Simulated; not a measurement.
**A defect in a wire: armchair SiC nanoribbon (N = 5, H edges), Stone-Wales bond rotation**

Aim: how much does this defect scatter, and at which energies?

Calculated with an electronic-structure code; DFT PBE, plane waves, PAW; relaxation of a wire's period, in the first sound run; inputs show where later runs differ.

Report form: the programs' logs are mostly left out.

## 1. The starting structure

The cell holds 14 atoms: 5 Si, 5 C and 4 H. Cell: a = 15.660 Å, b = 7.000 Å, c = 5.370 Å, α = 90.0°, β = 90.0°, γ = 90.0°. Vacuum lies along a and b. The structure's axis is c.

## 2. Relaxing the period

Band widths follow the bond lengths, so the wire is relaxed first. The atoms and the third cell vector are free; the box across stays fixed as vacuum. A Fermi-Dirac smearing is set since the result may be a metal. The pressure printed is a third of the stress's trace over the whole box, vacuum included; only the stress along the axis is relaxed.

The input, input.yaml:

```yaml
crystal:
  lattice:
    - [15.66, 0.0, 0.0]
    - [0.0, 7.0, 0.0]
    - [0.0, 0.0, 5.37]
  atoms:
    - { symbol: Si, position: [0.302027846, 0.5, 0.0] }
    - { symbol: Si, position: [0.500008111, 0.5, 0.0] }
    - { symbol: Si, position: [0.697988376, 0.5, 0.0] }
    - { symbol: C, position: [0.302027846, 0.5, 0.333333333] }
    - { symbol: C, position: [0.500008111, 0.5, 0.333333333] }
    - { symbol: C, position: [0.697988376, 0.5, 0.333333333] }
    - { symbol: H, position: [0.242854974, 0.5, 0.432960894] }
    - { symbol: H, position: [0.757161248, 0.5, 0.432960894] }
    - { symbol: Si, position: [0.401017979, 0.5, 0.5] }
    - { symbol: Si, position: [0.598998243, 0.5, 0.5] }
    - { symbol: C, position: [0.401017979, 0.5, 0.833333333] }
    - { symbol: C, position: [0.598998243, 0.5, 0.833333333] }
    - { symbol: H, position: [0.223499361, 0.5, 0.867783985] }
    - { symbol: H, position: [0.776516861, 0.5, 0.867783985] }
kpoints:
  mp_grid: { grid: [1, 1, 15] }
scf:
  occupations: { method: fermi_dirac, width: 0.05 }
hamiltonian:
  xc: pbe
relax:
  cell: { fix: [a, b, alpha, beta, gamma] }
  max_steps: 60
```

Launch:

```bash
$ dft run input.yaml --threads 4 --pin off --max-ram 16384MiB --backend cpu --events-out ev --progress --plain --runs-dir out
```

Wall time 18 s (4 threads of Arm Neoverse V2, shared host); peak memory 0.85 GiB; 69 s of CPU time.

The steps of the relaxation:

```tsv
step	energy less that of the first step (eV)	largest force component (eV/Å)	pressure (GPa)	volume (Å³)
1	0.0000	1.8757	0.13	588.66
2	-0.1735	0.7570	0.03	591.51
3	-0.2052	0.0614	0.12	592.11
4	-0.2055	0.0270	0.07	592.29
5	-0.2056	0.0021	0.09	592.26
6*	-0.2071	0.0025	0.09	592.26
```

Relaxation steps marked * repeat the geometry before them on a plane-wave basis chosen anew for their cell, so energy and pressure can jump there.

The run keeps the 4 symmetry operations that it works with, so distortions that break them were not tested.

```tsv
cell as run	before	after	change
c (Å)	5.370	5.403	+0.6 %
```

The atoms that moved most (Å, along periodic axes as changes of fractional coordinates times the final cell, across vacuum about the mean position):

```tsv
atom	dx	dy	dz	length
Si3	-0.060	0.000	0.041	0.073
Si1	0.060	0.000	0.041	0.073
H7	-0.010	0.000	-0.038	0.039
H8	0.010	0.000	-0.038	0.039
C4	0.025	0.000	-0.014	0.029
C6	-0.025	0.000	-0.014	0.029
H14	0.007	0.000	0.019	0.020
H13	-0.007	0.000	0.019	0.020
```

The relaxed structure:

```cif
data_structure
_symmetry_space_group_name_H-M 'P 1'
_symmetry_Int_Tables_number 1
_cell_length_a 15.6600
_cell_length_b 7.0000
_cell_length_c 5.4028
_cell_angle_alpha 90.000
_cell_angle_beta 90.000
_cell_angle_gamma 90.000
_cell_volume 592.26
loop_
_atom_site_label
_atom_site_type_symbol
_atom_site_fract_x
_atom_site_fract_y
_atom_site_fract_z
_atom_site_occupancy
Si1 Si 0.30584 0.50000 0.00768 1
Si2 Si 0.50001 0.50000 0.00097 1
Si3 Si 0.69418 0.50000 0.00768 1
C4 C 0.30364 0.50000 0.33067 1
C5 C 0.50001 0.50000 0.33272 1
C6 C 0.69638 0.50000 0.33067 1
H7 H 0.24222 0.50000 0.42600 1
H8 H 0.75779 0.50000 0.42600 1
Si9 Si 0.40086 0.50000 0.49970 1
Si10 Si 0.59915 0.50000 0.49970 1
C11 C 0.40160 0.50000 0.83196 1
C12 C 0.59842 0.50000 0.83196 1
H13 H 0.22302 0.50000 0.87124 1
H14 H 0.77700 0.50000 0.87124 1
```

This step gave:

| Property | Result |
| --- | --- |
| cell length along the wire | 5.403 Å |

The cell's length comes to 5.403 Å with spin left out.

## 3. Bands of the perfect wire

This step: DFT PBE, plane waves, PAW; channels and complex bands of a perfect wire.

At the relaxed period the Bloch states of the perfect wire are found at each energy: those that move forward count the open channels, and those that decay describe how a disturbance dies away inside the wire itself. An energy step of 0.035 eV is under the 0.039 eV that the program asks for its thermal average at 300 K.

The input, input.yaml:

```yaml
crystal:
  lattice:
    - [15.66, 0.0, 0.0]
    - [0.0, 7.0, 0.0]
    - [0.0, 0.0, 5.4028416522]
  atoms:
    - { symbol: Si, position: [0.305839606, 0.5, 0.007676056] }
    - { symbol: Si, position: [0.500008111, 0.5, 0.000966042] }
    - { symbol: Si, position: [0.694176616, 0.5, 0.007676056] }
    - { symbol: C, position: [0.303635706, 0.5, 0.330669961] }
    - { symbol: C, position: [0.500008111, 0.5, 0.332718261] }
    - { symbol: C, position: [0.696380516, 0.5, 0.330669961] }
    - { symbol: H, position: [0.242224268, 0.5, 0.425996358] }
    - { symbol: H, position: [0.757791954, 0.5, 0.425996358] }
    - { symbol: Si, position: [0.400863003, 0.5, 0.499695736] }
    - { symbol: Si, position: [0.599153219, 0.5, 0.499695736] }
    - { symbol: C, position: [0.401598366, 0.5, 0.831961249] }
    - { symbol: C, position: [0.598417856, 0.5, 0.831961249] }
    - { symbol: H, position: [0.223021076, 0.5, 0.8712367] }
    - { symbol: H, position: [0.776995146, 0.5, 0.8712367] }
kpoints:
  mp_grid: { grid: [1, 1, 15] }
scf:
  occupations: { method: fermi_dirac, width: 0.05 }
hamiltonian:
  xc: pbe
output:
  transmission:
    e_range: [-1.26, 1.26]
    de: 0.035
    kmesh: [1, 1]
    reduced_basis: true
    leads: [[0, 0]]
basis:
  ecutwfc: "350 eV"
```

It took 3.4 min on 4 threads; peak memory 1.4 GiB; 11 min of CPU time.

This step gave:

* channels at the energy nearest the Fermi level, one spin: 0
* slowest decay in the lead at the energy nearest the Fermi level: 0.2155 Å⁻¹
* band gap: 2.196 eV

The open channels of the lead, one spin by energy, zero at the Fermi level:

```tsv
energy (eV)	open channels of the lead, one spin
-1.190	1
-1.085	0
-1.015	0
-0.910	0
-0.805	0
-0.700	0
-0.595	0
-0.490	0
-0.385	0
-0.315	0
-0.210	0
-0.105	0
0.000	0
0.105	0
0.210	0
0.315	0
0.385	0
0.490	0
0.595	0
0.700	0
0.805	0
0.910	0
1.015	0
1.085	0
1.190	1
```

The slowest values at each energy, most degenerate partners merged, listed up to 1.5 1/Å. The Im kz of the slowest decaying states by energy, zero at the Fermi level:

```tsv
energy (eV)	decay 1 (Å⁻¹)	decay 2 (Å⁻¹)	decay 3 (Å⁻¹)	decay 4 (Å⁻¹)
-1.190	0.161	0.372	0.379	0.405
-1.015	0.0984	0.183	0.373	0.382
-0.805	0.173	0.200	0.373	0.383
-0.595	0.211	0.215	0.372	0.383
-0.385	0.217	0.241	0.370	0.382
-0.210	0.218	0.255	0.367	0.380
0.000	0.216	0.264	0.363	0.377
0.210	0.209	0.263	0.357	0.373
0.385	0.199	0.256	0.351	0.368
0.595	0.183	0.234	0.336	0.343
0.805	0.160	0.194	0.293	0.334
1.015	0.112	0.126	0.233	0.323
1.190	0.0811	0.155	0.312	0.332
```

By hand: a barrier of this wire, of length L, would pass T ∝ exp(−2κL) at this energy; with κ = 0.215 Å⁻¹ one decade takes ln 10 / (2κ) = 5.34 Å.

At the computed energy nearest the Fermi level there are 0 channels a spin; the gap is 2.20 eV.

## 4. Relaxation of the scattering region

This step: DFT PBE, plane waves, PAW; relaxation of a junction in a wire, ends held.

System of this step: armchair SiC nanoribbon (N = 5, H edges), Stone-Wales bond rotation. The cell holds 98 atoms: 35 Si, 35 C and 28 H. Its edges and angles: a = 15.660 Å, b = 7.000 Å, c = 37.820 Å, α = 90.0°, β = 90.0°, γ = 90.0°. Regions: held atoms, 56 atoms (20 Si, 20 C and 16 H); free atoms, 42 atoms (15 Si, 15 C and 12 H). Vacuum lies along a and b. The structure's axis is c.

42 atoms at the defect are free to relax, while 56 stay where the perfect wire has them, so that the ends still repeat as a lead. The cutoff is set under the files' recommended one to save time.

The input, input.yaml:

```yaml
crystal:
  lattice:
    - [15.66, 0.0, 0.0]
    - [0.0, 7.0, 0.0]
    - [0.0, 0.0, 37.8198915655]
  atoms:
    - { symbol: Si, position: [0.305839606, 0.5, 0.001096579] }
    - { symbol: Si, position: [0.500008111, 0.5, 0.000138006] }
    - { symbol: Si, position: [0.694176616, 0.5, 0.001096579] }
    - { symbol: C, position: [0.303635706, 0.5, 0.047238566] }
    - { symbol: C, position: [0.500008111, 0.5, 0.04753118] }
    - { symbol: C, position: [0.696380516, 0.5, 0.047238566] }
    - { symbol: H, position: [0.242224268, 0.5, 0.060856623] }
    - { symbol: H, position: [0.757791954, 0.5, 0.060856623] }
    - { symbol: Si, position: [0.400863003, 0.5, 0.071385105] }
    - { symbol: Si, position: [0.599153219, 0.5, 0.071385105] }
    - { symbol: C, position: [0.401598366, 0.5, 0.118851607] }
    - { symbol: C, position: [0.598417856, 0.5, 0.118851607] }
    - { symbol: H, position: [0.223021076, 0.5, 0.124462386] }
    - { symbol: H, position: [0.776995146, 0.5, 0.124462386] }
    - { symbol: Si, position: [0.305839606, 0.5, 0.143953722] }
    - { symbol: Si, position: [0.500008111, 0.5, 0.142995149] }
    - { symbol: Si, position: [0.694176616, 0.5, 0.143953722] }
    - { symbol: C, position: [0.303635706, 0.5, 0.190095709] }
    - { symbol: C, position: [0.500008111, 0.5, 0.190388323] }
    - { symbol: C, position: [0.696380516, 0.5, 0.190095709] }
    - { symbol: H, position: [0.242224268, 0.5, 0.203713765] }
    - { symbol: H, position: [0.757791954, 0.5, 0.203713765] }
    - { symbol: Si, position: [0.400863003, 0.5, 0.214242248] }
    - { symbol: Si, position: [0.599153219, 0.5, 0.214242248] }
    - { symbol: C, position: [0.401598366, 0.5, 0.26170875] }
    - { symbol: C, position: [0.598417856, 0.5, 0.26170875] }
    - { symbol: H, position: [0.223021076, 0.5, 0.267319529] }
    - { symbol: H, position: [0.776995146, 0.5, 0.267319529] }
    - { symbol: Si, position: [0.305839606, 0.5, 0.286810865] }
    - { symbol: Si, position: [0.500008111, 0.5, 0.285852292] }
[... 62 atom lines left out ...]
    - { symbol: Si, position: [0.400863003, 0.5, 0.928527962] }
    - { symbol: Si, position: [0.599153219, 0.5, 0.928527962] }
    - { symbol: C, position: [0.401598366, 0.5, 0.975994464] }
    - { symbol: C, position: [0.598417856, 0.5, 0.975994464] }
    - { symbol: H, position: [0.223021076, 0.5, 0.981605243] }
    - { symbol: H, position: [0.776995146, 0.5, 0.981605243] }
kpoints:
  mp_grid: { grid: [1, 1, 1] }
scf:
  occupations: { method: fermi_dirac, width: 0.1 }
hamiltonian:
  xc: pbe
relax:
  constraints:
    - { sites: [0, 1, 2, 3, 4, 5, 6, 7, 8, 9, 10, 11, 12, 13, 14, 15, 16, 17, 18, 19, 20, 21, 22, 23, 24, 25, 26, 27, 70, 71, 72, 73, 74, 75, 76, 77, 78, 79, 80, 81, 82, 83, 84, 85, 86, 87, 88, 89, 90, 91, 92, 93, 94, 95, 96, 97] }
  f_tol: 0.06
  max_steps: 35
basis:
  ecutwfc: "350 eV"
```

Wall time 93 s (4 threads); peak memory 2.6 GiB; 6 min of CPU time.

Step by step:

```tsv
step	energy less that of the first step (eV)	largest force component (eV/Å)
1	0.0000	9.4080
2	-3.2344	3.6638
3	-5.2577	1.1351
4	-5.8851	0.4658
5	-6.1729	0.4216
6	-6.2403	0.1233
7	-6.2455	0.0457
```

The run keeps the 2 symmetry operations that it works with, so distortions that break them were not tested.

The atoms that moved most (Å):

```tsv
atom	dx	dy	dz	length
H56	0.593	0.000	0.441	0.739
H55	-0.475	0.000	0.321	0.573
C53	-0.508	0.000	0.029	0.509
Si51	-0.471	0.000	0.033	0.472
Si58	-0.353	0.000	-0.311	0.471
C47	-0.287	0.000	0.372	0.470
H49	-0.419	0.000	-0.207	0.468
H50	0.409	0.000	-0.194	0.453
```

This step gave:

| Item | Value |
| --- | --- |
| energy at zero smearing | -31447.8683 eV |

The largest force component on a free atom ends at 0.046 eV/Å, under the limit of 0.06.  4 atoms of the wire itself, hydrogen apart, moved by over 0.45 Å, up to 0.51 Å.

## 5. Transmission between the leads

This step: DFT PBE, plane waves, PAW; transmission of a junction in a wire.

The cell is now read as a scatterer between two semi-infinite leads, named by two sites one period apart. The scattering states in its self-consistent potential are matched to the leads' states at each energy. One point across is taken, as for a wire in vacuum.

Changes to input.yaml since step 4:

```diff
@@ -34,4 +34,4 @@
     - { symbol: H, position: [0.776995146, 0.5, 0.267319529] }
-    - { symbol: Si, position: [0.305839606, 0.5, 0.286810865] }
-    - { symbol: Si, position: [0.500008111, 0.5, 0.285852292] }
+    - { symbol: Si, position: [0.3064938607, 0.5, 0.2875848676] }
+    - { symbol: Si, position: [0.5001862371, 0.5, 0.2868861683] }
 [... 62 atom lines left out ...]
@@ -44,12 +44,19 @@
 kpoints:
-  mp_grid: { grid: [1, 1, 1] }
+  mp_grid: { grid: [1, 1, 3] }
 scf:
-  occupations: { method: fermi_dirac, width: 0.1 }
+  occupations: { method: fermi_dirac, width: 0.05 }
 hamiltonian:
   xc: pbe
-relax:
-  constraints:
-    - { sites: [0, 1, 2, 3, 4, 5, 6, 7, 8, 9, 10, 11, 12, 13, 14, 15, 16, 17, 18, 19, 20, 21, 22, 23, 24, 25, 26, 27, 70, 71, 72, 73, 74, 75, 76, 77, 78, 79, 80, 81, 82, 83, 84, 85, 86, 87, 88, 89, 90, 91, 92, 93, 94, 95, 96, 97] }
-  f_tol: 0.06
-  max_steps: 35
+output:
+  transmission:
+    e_range: [-1.26, 1.26]
+    de: 0.035
+    kmesh: [1, 1]
+    reduced_basis: true
+    leads: [[84, 0]]
+  dos: { projected: true, e_range: [-4, 3] }
+  write_potential: true
+  write_density: true
+  volumetric_format: npy
+  elf: true
 basis:
```

Atom lines that are left out differ too.

Elapsed: 24 min, on 4 threads; peak memory 6.1 GiB; 41 min of CPU time.

This step gave:

```
energy at zero smearing                                         : -31447.8684 eV
transmission at the energy nearest the Fermi level, one spin    : 0
step of the lead's Hamiltonian                                  : 79.4 meV
slowest decay in the lead at the energy nearest the Fermi level : 0.2176 Å⁻¹
```

Table of transmission, one spin by energy, zero at the Fermi level:

energy (eV), transmission, one spin and a bar:
```
   -1.190      0.097 ##############################
   -1.085      0.001 
   -1.015      0.001 
   -0.910      0.000 
   -0.805      0.000 
   -0.700      0.000 
   -0.595      0.000 
   -0.490      0.000 
   -0.385      0.000 
   -0.315      0.000 
   -0.210      0.000 
   -0.105      0.000 
    0.000      0.000 
    0.105      0.000 
    0.210      0.000 
    0.315      0.000 
    0.385      0.000 
    0.490      0.000 
    0.595      0.000 
    0.700      0.000 
    0.805      0.000 
    0.910      0.000 
    1.015      0.000 
    1.085      0.000 
    1.190      0.000
```

The open channels of the lead, one spin by energy, zero at the Fermi level:

```tsv
energy (eV)	open channels of the lead, one spin
-1.190	1
-1.085	1
-1.015	1
-0.910	0
```

(Part 1 of 2 ends here.)

[Logs are printed without paths, hosts, clocks, repeated set-up lines and the standing remarks that a program may print on its own settings, such as how far it seeks lower states.]

[Hosts, paths, dates, database ids (printed as entryN), source tags and the programs' standing remarks are cut or masked in the printed files.]
